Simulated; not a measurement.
## 5 guesses for TiBr and where they end

The calculation used an electronic-structure code, DFT PBE, scalar-relativistic, plane waves, PAW. All cells share a 420 eV cutoff and Γ-centred k meshes spaced at most about 0.3 Å⁻¹ (about 0.25 or finer for metals, 2π included). Collinear spin in cells that started with moments and kept them past the coarse steps, no spin elsewhere.

Each guess was relaxed in cell and atoms at zero pressure, within the symmetry of its start. These are static total energies at zero pressure. Coordination counts Br atoms around Ti (those within 1.25 times the shortest such distance or 1.15 times the sum of covalent radii, 1.27 where that leaves under three).

```csv
guess,made from,start group,V start (Å³/atom),end group,V end (Å³/atom),coordination at the end,gap on mesh (eV),largest moment (μB),E over the lowest end (meV/atom)
1,AlSb type,F-43m,30.5,F-43m (zinc blende),26.9,Ti 4,0,1.7,84
2,YbAg type,Pm-3m,26.8,?,?,?,?,?,?
3,PrN type,Fm-3m,20.7,Fm-3m (rock salt),20.1,Ti 6,0,1.3,196
4,SnO type,P4/nmm,22.8,P4/nmm,24.0,Ti 4,0,1.9,144
5,ScAg type,Pm-3m,24.8,Pm-3m (caesium chloride),17.6,Ti 8,0,0.7,0
```

Guess 2 as it starts:

Space group Pm-3m (No. 221). a = 3.769 Å, b = 3.769 Å, c = 3.769 Å, α = 90.00°, β = 90.00°, γ = 90.00°
```tsv
atom	site	symmetry	x	y	z
Ti	1a	m-3m	0.0000	0.0000	0.0000
Br	1b	m-3m	0.5000	0.5000	0.5000
```

Task: Predict the end of this guess and its energy over the lowest end.

Result: It ends in the caesium chloride type, space group Pm-3m (No. 221), with a = 3.268 Å, 17.5 Å³/atom and no gap; its coordination is Ti 8, without spin. It lies 24 meV/atom over the lowest end, above guess 5 and below guess 1. Counting Br atoms around Ti, this end and the lowest (guess 5) both have Ti 8.

```
Ti Br
1.0
     3.26828    0.00000    0.00000
     0.00000    3.26828    0.00000
     0.00000    0.00000    3.26828
Ti Br
1 1
Direct
  0.00000 0.00000 0.00000
  0.50000 0.50000 0.50000
```

Formation energies are uncorrected and refer to the elements' standard structures at the same level. The references include crystalline Br.

Task: Is the lowest end bound against the elements?

Result: Too close to call: its formation energy is −0.02 eV/atom. The formation energy is too near zero to say whether this cell lies below the elements.

In such compounds of Ti a zero gap at this level may well be an artefact, since no Hubbard U is applied. In Pm-3m at 17.5 Å³/atom an odd number of electrons in the primitive cell allows no gap without spin; a larger cell or a magnetic state could open one. The reference form of Br is held partly by dispersion forces, which this level lacks. The magnetic state reached may not be the lowest. Cells relaxed within their symmetry can be saddle points. A lower structure may well exist outside this small set. Some candidate types were left out of the draw beforehand, so a known form may be missing.

Time and hardware: 5 of the runs behind this (PBE cell relaxation; inputs of 2 to 4 atoms) took 23 s to 2.9 min of wall time each (median 54 s), on one thread of Arm Neoverse V2. Launch command: `dft run input.yaml --threads 1 --pin off --max-ram 2560MiB --backend cpu --events-out ev --progress --plain --runs-dir out`. The hosts were shared, so the times are rough. The program was a development build.
